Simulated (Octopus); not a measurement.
TaTe: equation of state with PBE

TaTe:

```
Ta Te
1.0
     3.61695    0.00000    0.00000
     0.00000    3.61695    0.00000
     0.00000    0.00000    3.61695
Ta Te
1 1
Direct
  0.00000 0.00000 0.00000
  0.50000 0.50000 0.50000
```

The cell was built by a generator and needn't be a form met in nature.

```
Program                 : Octopus 16.4
Task                    : equation of state
Functional              : PBE
Potentials or basis     : PseudoDojo 0.4.1 standard (PBE)
k mesh                  : 7 × 7 × 7
Occupations             : fermi-dirac, width 0.05 eV
Spin                    : no spin polarisation
Eigensolver             : chebyshev_filter
Volume scales           : [0.94, 0.96, 0.98, 1.0, 1.02, 1.04, 1.06]
k-point symmetries used : yes
ConvRelDens             : 3e-07
ExtraStates             : 8
DerivativesOrder        : 8
```

```json
{"Equilibrium volume": "21.32 Å³/atom (rough: see the caveat)", "Bulk modulus": "263 GPa (rough)"}
```

Energy against volume, from the lowest point:
| volume (Å³/atom) | energy (meV/atom) |
| --- | --- |
| 22.239 | 0.00 |
| 22.713 | 29.93 |
| 23.186 | 71.78 |
| 23.659 | 118.17 |
| 24.132 | 166.75 |
| 24.605 | 218.81 |
| 25.079 | 273.88 |

All runs of the series together: 29 min on 1 thread of Arm Neoverse V2, with other jobs on the host.

Caveat: the minimum lies near or beyond the end of the volumes run; the fit is doubtful: noisy points or a state that changes with volume; the number of grid points is fixed, so the spacing changes with the cell, which shifts volumes and moduli. Spin-orbit coupling is left out, which matters for the levels of Ta, Te.
